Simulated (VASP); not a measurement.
**BeS in VASP: relaxing the cell with several functionals**

Aim: the equilibrium cell of BeS (zincblende) with r2SCAN, PBEsol and LDA. The results are then set beside those of the unnamed code from the same starts.

Program: VASP 6.6.1. PAW datasets, plane waves, zero pressure. The values are computed, spin-unpolarised, and not measurements.

**Measured values to compare with.**

From a printed reference work, data compilation, for a bulk crystal of BeS at 300 K: lattice constant a 4.865 Å.

How close the calculation comes is told below.

### Step 1. The cell

The cell comes from an earlier relaxation with PBE in another program.

Space group F-43m (No. 216), cubic; a = 4.876 Å in the conventional setting, 14.49 Å³ an atom. Near Be stand 4 S at 2.11 Å; near S stand 4 Be at 2.11 Å.

The structure in full:

```cif
data_structure
_symmetry_space_group_name_H-M 'P 1'
_symmetry_Int_Tables_number 1
_cell_length_a 3.4479
_cell_length_b 3.4479
_cell_length_c 3.4479
_cell_angle_alpha 60.000
_cell_angle_beta 60.000
_cell_angle_gamma 60.000
_cell_volume 28.98
loop_
_atom_site_label
_atom_site_type_symbol
_atom_site_fract_x
_atom_site_fract_y
_atom_site_fract_z
_atom_site_occupancy
Be1 Be 0.00000 0.00000 0.00000 1
S1 S 0.25000 0.25000 0.25000 1
```

### Step 2. Relaxing with r2SCAN

INCAR

```
ENCUT = 600.000000
SIGMA = 0.020000
EDIFF = 1.00e-07
EDIFFG = -5.00e-03
ALGO = Normal
METAGGA = R2SCAN
PREC = Accurate
IBRION = 2
ISIF = 3
ISMEAR = -1
NBANDS = 11
NELM = 120
NSW = 40
LASPH = .TRUE.
LCHARG = .FALSE.
LWAVE = .FALSE.
LREAL = .FALSE.
```

KPOINTS

```
KPOINTS created by Atomic Simulation Environment
0
Gamma
8 8 8
0 0 0
```

POSCAR

```
Be S
 1.0000000000000000
     0.0000000000000000    2.4380109254056528    2.4380109254056528
     2.4380109254056528    0.0000000000000000    2.4380109254056528
     2.4380109254056528    2.4380109254056528    0.0000000000000000
 Be  S
   1   1
Cartesian
  0.0000000000000000  0.0000000000000000  0.0000000000000000
  1.2190054627028266  1.2190054627028266  1.2190054627028266
```

The run uses the recommended PBE PAW datasets (8 valence electrons a neutral cell).

On the command line:

```bash
$ mpirun -np 1 vasp_std
```

Standard output, without the iteration lines:

```text
POSCAR found type information on POSCAR BeS
 POSCAR found :  2 types and       2 ions
 -----------------------------------------------------------------------------
|                                                                             |
|                                                                             |
|     You enforced a specific xc type in the INCAR file but a different       |
|     I HOPE YOU KNOW WHAT YOU ARE DOING!                                     |
|                                                                             |
 -----------------------------------------------------------------------------

 LDA part: xc-table for (None), standard interpolation
 POSCAR, INCAR and KPOINTS ok, starting setup
 FFT: planning ... GRIDC
 FFT: planning ... GRID_SOFT
 FFT: planning ... GRID
 WAVECAR not read
 entering main loop
 curvature:   0.00 expect dE= 0.000E+00 dE for cont linesearch  0.000E+00
 search vector abs. value=  0.505E-04
 bond charge predicted
 reached required accuracy - stopping structural energy minimisation
```

OSZICAR:

```text
N       E                     dE             d eps       ncg     rms          rms(c)
DAV:   1     0.176716824702E+02    0.17672E+02   -0.43105E+03   638   0.720E+02
DAV:   2    -0.149857535597E+02   -0.32657E+02   -0.31436E+02   875   0.126E+02
DAV:   3    -0.163223729861E+02   -0.13366E+01   -0.13341E+01   816   0.257E+01
DAV:   4    -0.163309382965E+02   -0.85653E-02   -0.85642E-02   817   0.233E+00
DAV:   5    -0.163310073391E+02   -0.69043E-04   -0.69042E-04   820   0.200E-01    0.577E+00
DAV:   6    -0.147768166030E+02    0.15542E+01   -0.31885E-01   685   0.401E+00    0.497E+00
DAV:   7    -0.147852739735E+02   -0.84574E-02   -0.13295E-01   784   0.240E+00    0.107E+00
DAV:   8    -0.147864006970E+02   -0.11267E-02   -0.45303E-03   850   0.434E-01    0.332E-01
DAV:   9    -0.147868920317E+02   -0.49133E-03   -0.56816E-04   813   0.184E-01    0.755E-02
DAV:  10    -0.147869432642E+02   -0.51232E-04   -0.74027E-05   737   0.820E-02    0.499E-02
DAV:  11    -0.147869444717E+02   -0.12075E-05   -0.23717E-06   836   0.898E-03    0.224E-02
DAV:  12    -0.147869456293E+02   -0.11575E-05   -0.24030E-07   725   0.388E-03    0.777E-04
DAV:  13    -0.147869456196E+02    0.96442E-08   -0.52145E-09   450   0.577E-04
   1 F= -.14786946E+02 E0= -.14786946E+02  d E =-.147869E+02
       N       E                     dE             d eps       ncg     rms          rms(c)
DAV:   1    -0.147870335746E+02   -0.87945E-04   -0.16429E-03   668   0.217E-01    0.778E-02
DAV:   2    -0.147869710769E+02    0.62498E-04   -0.16287E-04   790   0.664E-02    0.339E-02
DAV:   3    -0.147869641817E+02    0.68951E-05   -0.47875E-05   741   0.343E-02    0.209E-02
DAV:   4    -0.147869648203E+02   -0.63860E-06   -0.81304E-07   773   0.663E-03    0.181E-02
DAV:   5    -0.147869663875E+02   -0.15672E-05   -0.48971E-07   734   0.518E-03    0.196E-03
DAV:   6    -0.147869663666E+02    0.20972E-07   -0.29451E-08   346   0.109E-03
   2 F= -.14786966E+02 E0= -.14786966E+02  d E =-.207469E-04
```

OUTCAR, selected sections:

```text
k-points           NKPTS =     29   k-points in BZ     NKDIM =     29   number of bands    NBANDS=     11

   NELECT =       8.0000    total number of electrons

   dimension x,y,z NGX =    28 NGY =   28 NGZ =   28
   dimension x,y,z NGXF=    56 NGYF=   56 NGZF=   56

  energy-cutoff  :      600.00
  volume of cell :       28.93
      direct lattice vectors                 reciprocal lattice vectors
    -0.000000000  2.436458058  2.436458058    -0.205215927  0.205215927  0.205215927
     2.436458058  0.000000000  2.436458058     0.205215927 -0.205215927  0.205215927
     2.436458058  2.436458058  0.000000000     0.205215927  0.205215927 -0.205215927

 k-points in reciprocal lattice and weights: KPOINTS created by Atomic Simulation Env
   0.00000000  0.00000000  0.00000000       0.002
   0.12500000  0.00000000  0.00000000       0.016
   0.25000000  0.00000000  0.00000000       0.016
   0.37500000  0.00000000  0.00000000       0.016
   0.50000000  0.00000000  0.00000000       0.008
   0.12500000  0.12500000  0.00000000       0.012
   0.25000000  0.12500000  0.00000000       0.047
   0.37500000  0.12500000  0.00000000       0.047
[... 21 more k-points ...]

 E-fermi :   4.3099

 k-point     1 :       0.0000    0.0000    0.0000
  band No.  band energies     occupation
      1     -10.3777      2.00000
      2       3.8210      2.00000
      3       3.8210      2.00000
      4       3.8210      2.00000
      5      10.0865      0.00000
      6      10.0865      0.00000
      7      10.0865      0.00000
      8      10.3820      0.00000
      9      17.2175      0.00000
     10      17.2175      0.00000
     11      19.6109      0.00000

 k-point     2 :       0.1250    0.0000    0.0000
  band No.  band energies     occupation
      1     -10.1959      2.00000
      2       2.6259      2.00000
      3       3.6244      2.00000
      4       3.6244      2.00000
      5      10.0468      0.00000
      6      10.4511      0.00000
      7      10.4511      0.00000
      8      11.6335      0.00000
      9      16.5456      0.00000
     10      16.5456      0.00000
     11      19.4909      0.00000

 k-point     3 :       0.2500    0.0000    0.0000
  band No.  band energies     occupation
      1      -9.6964      2.00000
      2       0.4892      2.00000
      3       3.2268      2.00000
      4       3.2268      2.00000
      5       9.9750      0.00000
      6      11.0042      0.00000
      7      11.0042      0.00000
      8      13.8077      0.00000
      9      16.3282      0.00000
     10      16.3282      0.00000
     11      18.9988      0.00000

 k-point     4 :       0.3750    0.0000    0.0000
  band No.  band energies     occupation
      1      -9.0658      2.00000
      2      -1.3090      2.00000
      3       2.9023      2.00000
      4       2.9023      2.00000
      5       9.9014      0.00000
      6      11.0526      0.00000
      7      11.0526      0.00000
      8      15.3803      0.00000
      9      17.7554      0.00000
     10      17.7554      0.00000
     11      19.1626      0.00000

 k-point     5 :       0.5000    0.0000    0.0000
  band No.  band energies     occupation
      1      -8.7399      2.00000
      2      -2.0447      2.00000
      3       2.7832      2.00000
      4       2.7832      2.00000
      5       9.8702      0.00000
      6      10.9662      0.00000
      7      10.9662      0.00000
      8      15.8118      0.00000
      9      19.4845      0.00000
     10      19.4845      0.00000
     11      19.9859      0.00000

 k-point     6 :       0.1250    0.1250    0.0000
  band No.  band energies     occupation
      1     -10.1353      2.00000
      2       2.8575      2.00000
      3       3.2396      2.00000
      4       3.2396      2.00000
      5       9.6320      0.00000
      6      11.0580      0.00000
      7      11.0580      0.00000
      8      11.4586      0.00000
      9      15.3317      0.00000
     10      17.5666      0.00000
     11      20.2084      0.00000

[... the tables of k-points 7 to 29 left out ...]

  Total        0.0081452      0.0081452      0.0081452      0.0000000      0.0000000      0.0000000
  in kB        0.4511349      0.4511349      0.4511349      0.0000000      0.0000000      0.0000000
  external PRESSURE =       0.4511349 kB  Pullay stress =       0.0000000 kB

 POSITION                                       TOTAL-FORCE (eV/Angst)
 -----------------------------------------------------------------------------------
      0.00000      0.00000      0.00000        -0.000000     -0.000000     -0.000000
      1.21823      1.21823      1.21823         0.000000      0.000000      0.000000
 -----------------------------------------------------------------------------------
    total drift:                                0.000000      0.000000      0.000000

  FREE ENERGIE OF THE ION-ELECTRON SYSTEM (eV)
  ---------------------------------------------------
  free  energy   TOTEN  =       -14.7869663666 eV

  energy  without entropy=      -14.7869663666  energy(sigma->0) =      -14.78696637
```

CONTCAR

```
Be S
   1.00000000000000
    -0.0000000000000000    2.4364580575072470    2.4364580575072470
     2.4364580575072470    0.0000000000000000    2.4364580575072470
     2.4364580575072470    2.4364580575072470    0.0000000000000000
  Be              S
     1     1
Direct
     0.0000000000000000    0.0000000000000000    0.0000000000000000
     0.2500000000000000    0.2500000000000000    0.2500000000000000

  0.00000000E+00  0.00000000E+00  0.00000000E+00
  0.00000000E+00  0.00000000E+00  0.00000000E+00
```

Hardware: 1 MPI rank of Intel Xeon 6975P-C, shared host.

The path of the relaxation:

| step | energy change (meV/atom) | largest force (eV/Å) | pressure (GPa) | volume (Å³/atom) |
| --- | --- | --- | --- | --- |
| 1 | 0.0 | 0.0000 | -0.15 | 14.491 |
| 2 | 0.0 | 0.0000 | 0.05 | 14.464 |

|  | before | after | change |
| --- | --- | --- | --- |
| a (Å) | 4.876 | 4.873 | -0.06 % |
| volume (Å³/atom) | 14.491 | 14.464 | -0.19 % |
| shortest distance (Å) | 2.111 | 2.110 | -0.06 % |
| space group | F-43m | F-43m | same |

### Step 3. PBEsol: cell and atoms

Changes to INCAR since step 2:

```diff
@@ -4,4 +4,3 @@
 EDIFFG = -5.00e-03
-ALGO = Normal
-METAGGA = R2SCAN
+GGA = PS
 PREC = Accurate
```

KPOINTS is that of step 2.

POSCAR is that of step 2.

On the command line:

```bash
$ mpirun -np 1 vasp_std
```

The first run moved the cell so far that it was started again from its end, on a fresh basis. The second run's POSCAR:

```
Be S
 1.0000000000000000
     0.0000000000000000    2.4205297625509345    2.4205297625509345
     2.4205297625509345   -0.0000000000000000    2.4205297625509345
     2.4205297625509345    2.4205297625509345   -0.0000000000000000
 Be  S
   1   1
Cartesian
  0.0000000000000000  0.0000000000000000  0.0000000000000000
  1.2102648812754673  1.2102648812754673  1.2102648812754673
```

The files below are the second run's.

Standard output, without the iteration lines:

```text
POSCAR found type information on POSCAR BeS
 POSCAR found :  2 types and       2 ions
 -----------------------------------------------------------------------------
|                                                                             |
|                                                                             |
|     You enforced a specific xc type in the INCAR file but a different       |
|     I HOPE YOU KNOW WHAT YOU ARE DOING!                                     |
|                                                                             |
 -----------------------------------------------------------------------------

 LDA part: xc-table for (Slater+PW92), standard interpolation
 POSCAR, INCAR and KPOINTS ok, starting setup
 FFT: planning ... GRIDC
 FFT: planning ... GRID_SOFT
 FFT: planning ... GRID
 WAVECAR not read
 WARNING: random wavefunctions but no delay for mixing, default for NELMDL
 entering main loop
 curvature:   0.00 expect dE= 0.000E+00 dE for cont linesearch  0.000E+00
 search vector abs. value=  0.150E-09
 reached required accuracy - stopping structural energy minimisation
```

OSZICAR:

```text
N       E                     dE             d eps       ncg     rms          rms(c)
DAV:   1     0.220575656434E+02    0.22058E+02   -0.41258E+03   638   0.695E+02
DAV:   2    -0.942050549300E+01   -0.31478E+02   -0.29817E+02   884   0.121E+02
DAV:   3    -0.107442518850E+02   -0.13237E+01   -0.13199E+01   825   0.243E+01
DAV:   4    -0.107530815909E+02   -0.88297E-02   -0.88282E-02   813   0.230E+00
DAV:   5    -0.107531385853E+02   -0.56994E-04   -0.56994E-04   815   0.180E-01    0.538E+00
DAV:   6    -0.106129509839E+02    0.14019E+00   -0.10945E-01   745   0.153E+00    0.355E+00
DAV:   7    -0.105640691799E+02    0.48882E-01   -0.11100E-01   793   0.166E+00    0.797E-01
DAV:   8    -0.105643324653E+02   -0.26329E-03   -0.55805E-03   802   0.403E-01    0.141E-01
DAV:   9    -0.105643761134E+02   -0.43648E-04   -0.32476E-04   793   0.118E-01    0.426E-02
DAV:  10    -0.105643838702E+02   -0.77568E-05   -0.34402E-05   842   0.289E-02    0.114E-02
DAV:  11    -0.105643871918E+02   -0.33216E-05   -0.78538E-06   746   0.157E-02    0.586E-03
DAV:  12    -0.105643873303E+02   -0.13852E-06   -0.19030E-07   805   0.315E-03    0.203E-03
DAV:  13    -0.105643874202E+02   -0.89859E-07   -0.49381E-08   483   0.110E-03
   1 F= -.10564387E+02 E0= -.10564387E+02  d E =-.105644E+02
```

OUTCAR, selected sections:

```text
k-points           NKPTS =     29   k-points in BZ     NKDIM =     29   number of bands    NBANDS=     11

   NELECT =       8.0000    total number of electrons

   dimension x,y,z NGX =    28 NGY =   28 NGZ =   28
   dimension x,y,z NGXF=    56 NGYF=   56 NGZF=   56

  energy-cutoff  :      600.00
  volume of cell :       28.36
      direct lattice vectors                 reciprocal lattice vectors
     0.000000000  2.420529763  2.420529763    -0.206566351  0.206566351  0.206566351
     2.420529763  0.000000000  2.420529763     0.206566351 -0.206566351  0.206566351
     2.420529763  2.420529763  0.000000000     0.206566351  0.206566351 -0.206566351

 k-points in reciprocal lattice and weights: KPOINTS created by Atomic Simulation Env
   0.00000000  0.00000000  0.00000000       0.002
   0.12500000  0.00000000  0.00000000       0.016
   0.25000000  0.00000000  0.00000000       0.016
   0.37500000  0.00000000  0.00000000       0.016
   0.50000000  0.00000000  0.00000000       0.008
   0.12500000  0.12500000  0.00000000       0.012
   0.25000000  0.12500000  0.00000000       0.047
   0.37500000  0.12500000  0.00000000       0.047
[... 21 more k-points ...]

 E-fermi :   4.6684

 k-point     1 :       0.0000    0.0000    0.0000
  band No.  band energies     occupation
      1      -9.5533      2.00000
      2       4.2018      2.00000
      3       4.2018      2.00000
      4       4.2018      2.00000
      5       9.8090      0.00000
      6       9.8090      0.00000
      7       9.8090      0.00000
      8       9.9546      0.00000
      9      17.0072      0.00000
     10      17.0072      0.00000
     11      18.9206      0.00000

 k-point     2 :       0.1250    0.0000    0.0000
  band No.  band energies     occupation
      1      -9.3728      2.00000
      2       2.9712      2.00000
      3       3.9979      2.00000
      4       3.9979      2.00000
      5       9.7133      0.00000
      6      10.1706      0.00000
      7      10.1706      0.00000
      8      11.2900      0.00000
      9      16.2764      0.00000
     10      16.2764      0.00000
     11      18.7219      0.00000

 k-point     3 :       0.2500    0.0000    0.0000
  band No.  band energies     occupation
      1      -8.8744      2.00000
      2       0.8305      2.00000
      3       3.5934      2.00000
      4       3.5934      2.00000
      5       9.6685      0.00000
      6      10.7145      0.00000
      7      10.7145      0.00000
      8      13.3927      0.00000
      9      16.0249      0.00000
     10      16.0249      0.00000
     11      18.2625      0.00000

 k-point     4 :       0.3750    0.0000    0.0000
  band No.  band energies     occupation
      1      -8.2376      2.00000
      2      -0.9605      2.00000
      3       3.2688      2.00000
      4       3.2688      2.00000
      5       9.6215      0.00000
      6      10.7652      0.00000
      7      10.7652      0.00000
      8      14.8276      0.00000
      9      17.4073      0.00000
     10      17.4073      0.00000
     11      18.4945      0.00000

 k-point     5 :       0.5000    0.0000    0.0000
  band No.  band energies     occupation
      1      -7.9031      2.00000
      2      -1.6982      2.00000
      3       3.1506      2.00000
      4       3.1506      2.00000
      5       9.5998      0.00000
      6      10.6825      0.00000
      7      10.6825      0.00000
      8      15.2046      0.00000
      9      19.1539      0.00000
     10      19.1539      0.00000
     11      19.2759      0.00000

 k-point     6 :       0.1250    0.1250    0.0000
  band No.  band energies     occupation
      1      -9.3128      2.00000
      2       3.2158      2.00000
      3       3.5977      2.00000
      4       3.5977      2.00000
      5       9.3247      0.00000
      6      10.7787      0.00000
      7      10.7787      0.00000
      8      11.1029      0.00000
      9      14.9941      0.00000
     10      17.3466      0.00000
     11      19.5020      0.00000

[... the tables of k-points 7 to 29 left out ...]

  Total       -0.0000263     -0.0000263     -0.0000263     -0.0000000     -0.0000000     -0.0000000
  in kB       -0.0014840     -0.0014840     -0.0014840     -0.0000000     -0.0000000     -0.0000000
  external PRESSURE =      -0.0014840 kB  Pullay stress =       0.0000000 kB

 POSITION                                       TOTAL-FORCE (eV/Angst)
 -----------------------------------------------------------------------------------
      0.00000      0.00000      0.00000        -0.000000     -0.000000      0.000000
      1.21026      1.21026      1.21026         0.000000      0.000000      0.000000
 -----------------------------------------------------------------------------------
    total drift:                                0.000000      0.000000      0.000000

  FREE ENERGIE OF THE ION-ELECTRON SYSTEM (eV)
  ---------------------------------------------------
  free  energy   TOTEN  =       -10.5643874202 eV

  energy  without entropy=      -10.5643874202  energy(sigma->0) =      -10.56438742
```

CONTCAR

```
Be S
   1.00000000000000
     0.0000000000000000    2.4205297625509345    2.4205297625509345
     2.4205297625509345    0.0000000000000000    2.4205297625509345
     2.4205297625509345    2.4205297625509345    0.0000000000000000
  Be              S
     1     1
Direct
     0.0000000000000000    0.0000000000000000    0.0000000000000000
     0.2500000000000000    0.2500000000000000    0.2500000000000000

  0.00000000E+00  0.00000000E+00  0.00000000E+00
  0.00000000E+00  0.00000000E+00  0.00000000E+00
```

Hardware: 1 MPI rank of Intel Xeon 6975P-C, shared host.

|  | before | after | change |
| --- | --- | --- | --- |
| a (Å) | 4.876 | 4.841 | -0.72 % |
| volume (Å³/atom) | 14.491 | 14.182 | -2.14 % |
| shortest distance (Å) | 2.111 | 2.096 | -0.72 % |
| space group | F-43m | F-43m | same |

[end of part 1 of 2]

Wall times with 2 atoms in the input: LDA relaxation, 4.1 s; PBEsol relaxation, 4.9 s; r2SCAN relaxation, 30 s. They ran on one MPI rank of Intel Xeon 6975P-C. The times give a sense of scale, and aren't a controlled comparison. The machines were shared with other jobs.
